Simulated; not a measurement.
The cell is NaCl, h-MgO type; cell and atoms were relaxed with r2SCAN. The symmetry is P6_3/mmc (No. 194, hexagonal); a = 4.721 Å, c = 5.570 Å in the conventional setting, 26.88 Å³ an atom. Na has 5 Cl at 2.73–2.78 Å; Cl has 5 Na at 2.73–2.78 Å.

```
Na Cl
1.0
     4.72106    0.00000    0.00000
    -2.36053    4.08855    0.00000
     0.00000    0.00000    5.56977
Na Cl
2 2
Direct
  0.33333 0.66667 0.25000
  0.66667 0.33333 0.75000
  0.66667 0.33333 0.25000
  0.33333 0.66667 0.75000
```

4 runs of the program on this cell differ in the functional (and in the settings that go with it). Levels are in eV from each run's valence top; v1 is the last filled band, c1 the first empty one.

Run A, mean stress 0.0 GPa (compression positive):
```tsv
point	v4	v3	v2	v1	c1	c2
Γ	-0.80	-0.33	-0.33	0.00	5.46	8.44
M	-1.00	-0.78	-0.52	-0.24	7.72	8.44
K	-0.91	-0.76	-0.76	-0.33	7.97	8.79
A	-0.57	-0.57	-0.57	-0.57	7.24	7.24
L	-0.66	-0.66	-0.27	-0.27	7.88	7.88
H	-0.90	-0.90	-0.14	-0.14	8.53	8.53
```

Run B, mean stress -1.5 GPa (compression positive):
```tsv
point	v4	v3	v2	v1	c1	c2
Γ	-0.81	-0.33	-0.33	0.00	4.44	7.29
M	-1.03	-0.82	-0.54	-0.23	6.89	7.23
K	-0.95	-0.78	-0.78	-0.34	7.17	7.92
A	-0.58	-0.58	-0.58	-0.58	6.26	6.26
L	-0.67	-0.67	-0.27	-0.27	6.97	6.97
H	-0.92	-0.92	-0.14	-0.14	7.70	7.70
```

Run C, mean stress +0.4 GPa (compression positive):
```tsv
point	v4	v3	v2	v1	c1	c2
Γ	-0.86	-0.35	-0.35	0.00	6.87	9.84
M	-1.07	-0.84	-0.56	-0.25	9.27	9.81
K	-0.97	-0.82	-0.82	-0.36	9.54	10.33
A	-0.61	-0.61	-0.61	-0.61	8.70	8.70
L	-0.71	-0.71	-0.28	-0.28	9.39	9.39
H	-0.95	-0.95	-0.15	-0.15	10.10	10.10
```

Run D, mean stress +0.1 GPa (compression positive):
```tsv
point	v4	v3	v2	v1	c1	c2
Γ	-0.92	-0.37	-0.37	0.00	8.56	11.65
M	-1.14	-0.87	-0.59	-0.27	10.93	11.65
K	-1.02	-0.86	-0.86	-0.38	11.20	12.02
A	-0.65	-0.65	-0.65	-0.65	10.42	10.42
L	-0.75	-0.75	-0.30	-0.30	11.08	11.08
H	-1.00	-1.00	-0.16	-0.16	11.77	11.77
```

Question: Match the runs to LDA, r2SCAN, DDH-PBE0, PBE0.

Answer: A is r2SCAN, B is LDA, C is PBE0, D is DDH-PBE0. In order of the gap: LDA 4.44, r2SCAN 5.46, PBE0 6.87, DDH-PBE0 8.56 eV.

Values at 0 K without nuclear motion; spin polarisation is off, and the phase may be a hypothetical one.

The program warns that its thresholds are loose for a hybrid's stress.

The meshes of the hybrids are coarse, so their gaps aren't converged to the digits shown.

Cost: 8 timed runs behind this (inputs of 4 atoms) took 7.5 s to 7.2 min of wall time each (median 26 s), on 2 threads (processor not recorded). Of these: LDA single point, 7.5 s; PBE band structure, 12 s; r2SCAN single point, 16 s; PBE relaxation, 17 s; r2SCAN relaxation, 34 s; PBE0 single point, 7.2 min. Each time covers all that its run computed. The program was a development build.
